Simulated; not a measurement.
Theory: DFT PBE, scalar-relativistic, plane waves, PAW. Settings: cutoff 420 eV, Γ-centred meshes spaced at most about 0.3 Å⁻¹, and about 0.25 Å⁻¹ or finer for metals (2π included), Gaussian smearing. Spin is collinear in cells that carry moments; the others ran without spin or lost their moments.

All energies are static (0 K, no zero-point motion).

Problem. Which of these relaxed structures of Sc3BN2 is the lowest in energy?
1.
(no moments)
```
Sc B N
1.0
     4.57630    0.00000    0.00000
    -2.28815    3.96319    0.00000
     0.00000    0.00000    4.33560
Sc B N
3 1 2
Cartesian
  0.0000 2.6421 2.1678
  2.2881 1.3211 2.1678
  0.0000 0.0000 0.0000
  0.0000 0.0000 2.1678
  0.0000 2.6421 0.0000
  2.2881 1.3211 0.0000
```

2.
(parallel moments up to 0.5 μB)
```
Sc B N
1.0
     4.17799    0.00000    0.00000
     0.00000    4.17799    0.00000
     0.00000    0.00000    6.29821
Sc B N
3 1 2
Direct
  0.50000 0.50000 0.50000
  0.00000 0.00000 0.50000
  0.50000 0.50000 0.00000
  0.00000 0.00000 0.00000
  0.00000 0.50000 0.50000
  0.50000 0.00000 0.50000
```

3.
(no moments)
```
Sc B N
1.0
     5.82109    0.00000    0.00000
    -2.91054    5.04121    0.00000
     0.00000    0.00000    2.88549
Sc B N
3 1 2
Cartesian
  2.9105 0.0000 1.4427
  1.4553 2.5206 1.4427
  -1.4553 2.5206 1.4427
  0.0000 0.0000 0.0000
  0.0000 3.3608 0.0000
  2.9105 1.6804 0.0000
```

4.
(no moments)
```
Sc B N
1.0
     4.84700    0.00000    0.00000
     0.00000    4.84700    0.00000
     0.00000    0.00000    4.27435
Sc B N
3 1 2
Cartesian
  2.4235 0.0000 2.1372
  0.0000 2.4235 2.1372
  0.0000 0.0000 0.0000
  0.0000 0.0000 2.1372
  2.4235 0.0000 0.0000
  0.0000 2.4235 0.0000
```

Solution. 3. The next of these, cell 4, lies 291 meV/atom higher. Forms: cell 3 P6/mmm; cell 4 P4/mmm; cell 2 P4/mmm; cell 1 P6/mmm. Counting B or N atoms around Sc (for each partner element, those within 1.25 times its shortest distance or 1.15 times the sum of covalent radii, where it is the nearest in units of that sum or under 1.3; a plus sign parts groups by distance over the sum of covalent radii; a slash parts the counts of unlike sites): cell 3 has Sc 4+4; cell 4 has Sc 4/2+4; cell 2 has Sc 4/4+2; cell 1 has Sc 2+3/2+6. All come from invented guesses.

The magnetic state reached may not be the lowest. Cells relaxed within their symmetry can be saddle points. Some candidate types were left out of the draw beforehand, so a known form may be missing.
